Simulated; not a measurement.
The cell is Ti3SnO8 on the sites of tetragonal HfO2 (relaxed group Pmm2) (it has left that coordination); cell and atoms were relaxed with r2SCAN. Space group Pmm2 (No. 25), orthorhombic; a = 3.107 Å, b = 7.478 Å, c = 5.761 Å in the conventional setting, 11.16 Å³ an atom. Ti is surrounded by 6 O at 1.82–2.23 Å; Ti is surrounded by 6 O at 1.83–2.26 Å; O is surrounded by 4 Ti at 1.95–2.26 Å; O is surrounded by 3 Ti at 1.93–2.23 Å and 1 Sn at 2.06 Å; O is surrounded by 2 Ti at 1.82 Å; O is surrounded by 2 Ti at 1.83 Å; Sn is surrounded by 6 O at 1.96–2.24 Å; O is surrounded by 2 Ti at 2.02 Å and 2 Sn at 2.24 Å (further sites aren't listed).

```
Ti O Sn
1.0
     3.10708    0.00000    0.00000
     0.00000    7.47814    0.00000
     0.00000    0.00000    5.76112
Ti O Sn
3 8 1
Direct
  0.50000 0.24758 0.45229
  0.00000 0.00000 0.06237
  0.50000 0.75242 0.45229
  0.50000 0.00000 0.34662
  0.00000 0.24362 0.17355
  0.00000 0.24288 0.61791
  0.50000 0.00000 0.89493
  0.50000 0.50000 0.32574
  0.00000 0.75638 0.17355
  0.00000 0.75712 0.61791
  0.50000 0.50000 0.83831
  0.00000 0.50000 0.04452
```

3 runs of the program on this cell differ in the functional (and in the settings that go with it). Levels are in eV from each run's valence top; v1 is the last filled band, c1 the first empty one.

Run A, mean stress 0.0 GPa (compression positive):
```tsv
point	v2	v1	c1	c2
Γ	-0.42	-0.34	3.19	3.58
X	-0.62	-0.55	3.16	3.52
S	-0.56	-0.51	3.39	3.61
Y	-0.51	-0.38	3.59	3.70
Z	-0.41	-0.18	3.20	3.68
U	-0.65	-0.43	3.27	3.52
```

Run B, mean stress -2.4 GPa (compression positive):
```tsv
point	v2	v1	c1	c2
Γ	-0.40	-0.31	5.19	5.57
X	-0.61	-0.52	5.17	5.57
S	-0.62	-0.48	5.39	5.59
Y	-0.57	-0.35	5.62	5.74
Z	-0.39	-0.20	5.20	5.68
U	-0.62	-0.49	5.30	5.54
```

Run C, mean stress -2.3 GPa (compression positive):
```tsv
point	v2	v1	c1	c2
Γ	-0.40	-0.31	4.43	4.81
X	-0.61	-0.52	4.41	4.80
S	-0.62	-0.48	4.63	4.83
Y	-0.56	-0.36	4.85	4.98
Z	-0.40	-0.20	4.44	4.91
U	-0.62	-0.49	4.53	4.78
```

Question: Match the runs to r2SCAN, HSE06, PBE0.

Answer: A is r2SCAN, B is PBE0, C is HSE06. In order of the gap: r2SCAN 3.13, HSE06 4.38, PBE0 5.14 eV. The stress vanishes for r2SCAN, which relaxed the cell.

Simulation only: spin-unpolarised, and no claim that this is the phase found in nature.

No spin-orbit coupling is included; it can move band edges with weight on the heavy atoms by tenths of an eV.

The stress of a hybrid is loosely converged in these runs.

The meshes of the hybrids are coarse, so their gaps aren't converged to the digits shown.

Wall times with 12 atoms in the input: r2SCAN single point, 6.2 s; PBE band structure, 17 s; r2SCAN relaxation, 31 s; PBE0 single point, 72 s; HSE06 single point, 1.7 min; PBE relaxation, 2.8 min. They ran on one NVIDIA H100 GPU, with 2 threads of AMD EPYC 7R13 (Zen 3). The times give a sense of scale, and aren't a controlled comparison. The hosts were shared, so the times are rough. The program was a development build.
